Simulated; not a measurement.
Run, TiTlO3

The input, for the program (plane waves, PAW):

```yaml
crystal:
  lattice:
    - [5.56948358, 0.0, 0.0]
    - [-2.7847413, 4.82332768, 0.0]
    - [-5.56948259, 3.21555179, 9.2447832]
  atoms:
    - { symbol: Tl, position: [0.0, 0.0, 0.0] }
    - { symbol: Tl, position: [0.0, 0.0, 0.5] }
    - { symbol: Tl, position: [0.5, 0.5, 0.25] }
    - { symbol: Tl, position: [0.5, 0.5, 0.75] }
    - { symbol: Ti, position: [0.22153, 0.77847, 0.332295] }
    - { symbol: Ti, position: [0.22153, 0.77847, 0.832295] }
    - { symbol: Ti, position: [0.72153, 0.27847, 0.082295] }
    - { symbol: Ti, position: [0.72153, 0.27847, 0.582295] }
    - { symbol: O, position: [0.40139, 0.06401, 0.429785] }
    - { symbol: O, position: [0.40139, 0.06401, 0.929785] }
    - { symbol: O, position: [0.93599, 0.47781, 0.429785] }
    - { symbol: O, position: [0.93599, 0.47781, 0.929785] }
    - { symbol: O, position: [0.52219, 0.59861, 0.429785] }
    - { symbol: O, position: [0.52219, 0.59861, 0.929785] }
    - { symbol: O, position: [0.43599, 0.09861, 0.179785] }
    - { symbol: O, position: [0.43599, 0.09861, 0.679785] }
    - { symbol: O, position: [0.02219, 0.56401, 0.179785] }
    - { symbol: O, position: [0.02219, 0.56401, 0.679785] }
    - { symbol: O, position: [0.90139, 0.97781, 0.179785] }
    - { symbol: O, position: [0.90139, 0.97781, 0.679785] }
  symmetry: { detect: false, time_reversal: true }
kpoints:
  mp_grid: { grid: [4, 4, 2], shift: [0.0, 0.0, 0.0] }
magnetization:
  spin_polarized: true
scf:
  occupations: { method: fermi_dirac, width: 0.0134 }
  lower_state_search: "off"
  max_iter: 200
hamiltonian:
  pseudopotentials: { kind: paw }
  xc: pbe
  hubbard:
    projectors: all-electron-ortho-atomic
    sites: [{ species: Ti, l: d, u_eff: 1.62 }]
basis:
  ecutwfc: 420
  fft_grid_basis: typed
output:
  forces: true
  stress: true
  eigenvalues: true
  bader: true
  populations: true
  elf: true
  write_potential: true
  volumetric_format: npy
  dos:
    e_range: [-12, 8]
    de: 0.05
    projected: { site_lists: { O: [O], Ti: [Ti], Tl: [Tl] } }
checkpoint:
  read: saved_state
```

The saved state is an earlier solution for the same cell, perhaps on another mesh. The state carries no moments; the state need not be the lowest.

Output (shortened):

```
SCF iter   1: F=—  Δρ=2.07e-3  dr2=3.04e-3  dr2_m=0.00e0  M=0.000 μB ∫|m|=0.000 μB
SCF iter   2: F=—  Δρ=1.48e-3  dr2=1.59e-3  dr2_m=0.00e0  M=0.000 μB ∫|m|=0.000 μB
SCF iter   3: F=—  Δρ=1.20e-4  dr2=1.28e-4  dr2_m=0.00e0  M=0.000 μB ∫|m|=0.000 μB
SCF iter   4: F=—  Δρ=3.84e-5  dr2=1.13e-5  dr2_m=0.00e0  M=0.000 μB ∫|m|=0.000 μB
SCF iter   5: F=—  Δρ=1.81e-5  dr2=4.14e-6  dr2_m=0.00e0  M=0.000 μB ∫|m|=0.000 μB
SCF iter   6: F=—  Δρ=7.08e-6  dr2=8.75e-7  dr2_m=0.00e0  M=0.000 μB ∫|m|=0.000 μB
SCF iter   7: F=—  Δρ=5.57e-6  dr2=3.41e-7  dr2_m=0.00e0  M=0.000 μB ∫|m|=0.000 μB
SCF iter   8: F=-62586.1080 eV  Δρ=2.07e-6  dr2=5.41e-8  dr2_m=0.00e0  M=0.000 μB ∫|m|=0.000 μB
Magnetization: 0.0000 μB (86.0000 up, 86.0000 down)
Absolute magnetization: 0.0000 μB (∫|ρ↑−ρ↓|)
Spin contamination: 0.0000 ħ² per cell (⟨S²⟩ above its minimum at these occupations)
Per-site moments (μB) at R_I (Å): [(0.0, 0.9407), (0.0, 0.9407), (0.0, 0.9407), (0.0, 0.9407), (0.0, 0.8024), (0.0, 0.8024), (0.0, 0.8024), (0.0, 0.8024), (0.0, 0.8024), (0.0, 0.8024), (0.0, 0.8024), (0.0, 0.8024), (0.0, 0.8024), (0.0, 0.8024), (0.0, 0.8024), (0.0, 0.8024), (0.0, 0.8024), (0.0, 0.8024), (0.0, 0.8024), (0.0, 0.8024)]
Free energy (F): -62586.1080 eV
Harris-Foulkes:  -62586.1080 eV  (|F-HF|=2.22e-8)
Internal energy: -62586.0959 eV  (E = F + TS)
E sigma→0 (E₀):  -62586.1019 eV
Entropy (-TS):   -0.0121 eV (-0.605 meV/atom)
Fermi energy:    11.0034 eV
--- Per-component energies (eV) ---
  E_band       = -581.7065
  E_kinetic    = 4537.3013
  E_local      = -10485.7409  (includes V_loc(G=0)·N_el)
  E_nonlocal   = 1863.6231
  E_hartree    = 3948.9324
  E_xc         = -2195.5176
  E_vxc        = -2184.1702  (∫ρ·V_xc dr)
  E_hubbard    = 5.4624  (on-site DFT+U / exact-exchange correction)
  E_vhub       = 3.8324  (the Hubbard potential's part of the band-sum identity)
  E_paw        = -46751.6847  (= ΣΔE_a)
  E_vpaw       = -2214.4580  (= ΣTr[D̂ρ^β])
  E_aug_tail   = 0.0297  (compensation charges beyond the density's cutoff)
  E_ewald      = -13508.5016
  E_smearing   = -0.0121  (= −TS)
--- Forces (eV/Å), atoms counted from 1 ---
  atom   1  Tl     0.0000     0.0000    -2.3970
  atom   2  Tl     0.0000     0.0000    -2.3971
  atom   3  Tl     0.0000     0.0000    -2.3970
  atom   4  Tl     0.0000     0.0000    -2.3970
  atom   5  Ti     0.0000     0.0000     0.9023
  atom   6  Ti     0.0000     0.0000     0.9023
  atom   7  Ti     0.0000     0.0000     0.9023
  atom   8  Ti     0.0000     0.0000     0.9023
  atom   9  O      0.1577    -1.2821     0.4983
  atom  10  O      0.1577    -1.2821     0.4982
  atom  11  O      1.0315     0.7777     0.4983
  atom  12  O      1.0315     0.7777     0.4982
  atom  13  O     -1.1892     0.5045     0.4983
  atom  14  O     -1.1892     0.5045     0.4982
  atom  15  O      1.1892     0.5045     0.4982
  atom  16  O      1.1892     0.5045     0.4983
  atom  17  O     -0.1577    -1.2821     0.4982
  atom  18  O     -0.1577    -1.2821     0.4982
  atom  19  O     -1.0315     0.7777     0.4982
  atom  20  O     -1.0315     0.7777     0.4983
--- Stress (GPa, compression-positive) ---
        3.5850       0.0000       0.0000
        0.0000       3.5847       0.0000
        0.0000       0.0000       8.8855
  P = ⅓ Tr σ = 5.3517 GPa (53.517 kbar)
--- Bader charges: 20 sites ---
  site symbol  charge [e]  shift [e]    m [muB]
     0     Tl      1.1639     0.0016     0.0000
     1     Tl      1.1639     0.0016     0.0000
     2     Tl      1.1639     0.0016     0.0000
     3     Tl      1.1639     0.0016     0.0000
     4     Ti      2.2656     0.0027     0.0000
     5     Ti      2.2656     0.0027     0.0000
     6     Ti      2.2656     0.0027     0.0000
     7     Ti      2.2656     0.0027     0.0000
     8      O     -1.1432     0.0004     0.0000
     9      O     -1.1432     0.0004     0.0000
    10      O     -1.1432     0.0004     0.0000
    11      O     -1.1432     0.0004     0.0000
    12      O     -1.1432     0.0004     0.0000
    13      O     -1.1432     0.0004     0.0000
    14      O     -1.1432     0.0004     0.0000
    15      O     -1.1432     0.0004     0.0000
    16      O     -1.1432     0.0004     0.0000
    17      O     -1.1432     0.0004     0.0000
    18      O     -1.1432     0.0004     0.0000
    19      O     -1.1432     0.0004     0.0000
```

Origin: a known structure type with other elements, at an estimated volume, so it need not be a known compound. Caveats: the input typed no starting moments; the k mesh is coarse if the cell is a metal; atoms or cell far from equilibrium.

Timing: the run behind this (20 atoms in its input) took 66 s on 4 threads (processor not recorded). The program was a development build.
